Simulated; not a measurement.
The calculation used DFT PBE, scalar-relativistic, plane waves, PAW. Cutoff 420 eV, Γ-centred meshes of about 0.25 Å⁻¹ or finer for metals and 0.3 Å⁻¹ for insulators (2π included), Gaussian smearing. No spin polarisation.

Relaxed structures of CuW₄, with energies over the first row. Coordination counts all near atoms (those within 1.25 times the shortest distance at each site; a plus sign parts nearer from farther groups; a slash parts the counts of unlike sites).

```
#    form                    sites  V (Å³/atom)       coordination  ΔE (meV/atom)
1    Cmme  Cu 4g; W 4g, 4g, 4g, 4g         15.5       Cu 12, W 8+6              0
2  I4/mmm          Cu 2a; W 4e, 4e         15.4  Cu 10+4, W 14/9+5            160
```

A further structure, relaxed alike:

Space group Fmmm (No. 69). a = 3.200 Å, b = 4.397 Å, c = 21.956 Å, α = 90.00°, β = 90.00°, γ = 90.00°
```tsv
atom	site	symmetry	x	y	z
Cu	4a	mmm	0.0000	0.0000	0.0000
W	8i	mm2	0.0000	0.0000	0.4038
W	8i	mm2	0.0000	0.0000	0.1983
```

Q: Place it among the others.

A: It falls between rows 1 and 2, 70 meV/atom above row 1, with space group Fmmm (No. 69) and 15.4 Å³/atom. Counting all near atoms, this cell has Cu 8+6, W 8+6 and row 1 has Cu 12, W 8+6. Cu is surrounded by 4 W at 2.65 Å, 4 Cu at 2.72 Å, 4 W at 3.05 Å and 2 Cu at 3.20 Å; W on its first site has 2 Cu at 2.65 Å, 6 W at 2.72–2.75 Å, 2 Cu at 3.05 Å and 4 W at 3.14–3.20 Å; W on its second site has 8 W at 2.72–2.78 Å and 6 W at 3.14–3.20 Å.

Even the lowest cell shown lies +0.10 eV/atom against the elements' standard structures at this level. These runs have no spin–orbit coupling, which can matter for W. With atoms moved at random, row 1 came back. Row 2 and the further cell had no clear such test and can be saddle points. Some candidate types were left out of the draw beforehand, so a known form may be missing.

Run times: 3 of the runs behind this (PBE cell relaxation; inputs of 5 to 10 atoms) took 3.2 to 6.7 min of wall time each, on one thread of Arm Neoverse V2. Launch command: `dft run input.yaml --threads 1 --pin off --max-ram 2560MiB --backend cpu --events-out ev --progress --plain --runs-dir out`. The hosts were shared, and the program was a development build.
